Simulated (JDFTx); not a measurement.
ZrAs:

```
Zr As
1.0
     3.10380    0.00000    0.00000
    -1.55190    2.68797    0.00000
     0.00000    0.00000    5.40108
Zr As
1 1
Direct
  0.00000 0.00000 0.00000
  0.00000 0.00000 0.50000
```

The cell was built by a generator and needn't be a form met in nature.

- Program: JDFTx 1.7.0 (patched build)
- Task: single point
- Functional: PBE
- Potentials or basis: PseudoDojo-SR-PBE-0.5-standard with smoothed tails
- Cutoff: 1143 eV
- Density cutoff: 9143 eV
- k mesh: 10 × 10 × 5
- Occupations: fermi-dirac, width 0.05 eV
- Spin: no spin polarisation

On this cell: pressure 0.1 GPa; largest force under 0.003 eV/Å; band gap on the k mesh none (metal or under the smearing width).

The same run follows on a disturbed copy (atoms moved at random, drawn with an rms of 0.05 Å):

```
CELL_PARAMETERS angstrom
3.10380 0.00000 0.00000
-1.55190 2.68797 0.00000
0.00000 0.00000 5.40108
ATOMIC_POSITIONS crystal
Zr 0.98796 0.00141 0.00167
As 0.01482 0.02166 0.49756
```

Problem. What does the disturbed cell give?

Solution. The energy (extrapolated to zero smearing) moves by -0.4 meV/atom; pressure 0.1 GPa; largest force 0.229 eV/Å; band gap on the k mesh none (metal or under the smearing width).

Forces in eV/Å, atoms in the order of the input:
```
Zr  -0.056 -0.060 -0.213
As   0.056  0.060  0.214
```

Stress tensor (GPa, compression positive):
```
 0.30  0.01  0.07
 0.01  0.30  0.07
 0.07  0.07 -0.38
```

Of two timed runs behind this (PBE single point; inputs of 2 atoms), the shorter took 2 min of wall time and the longer 12 min, on one thread of Arm Neoverse V2. Launch command: `jdftx -c 1 -i ZrAs.in -o ZrAs.out`. The hosts were shared with other jobs, which can slow a run.
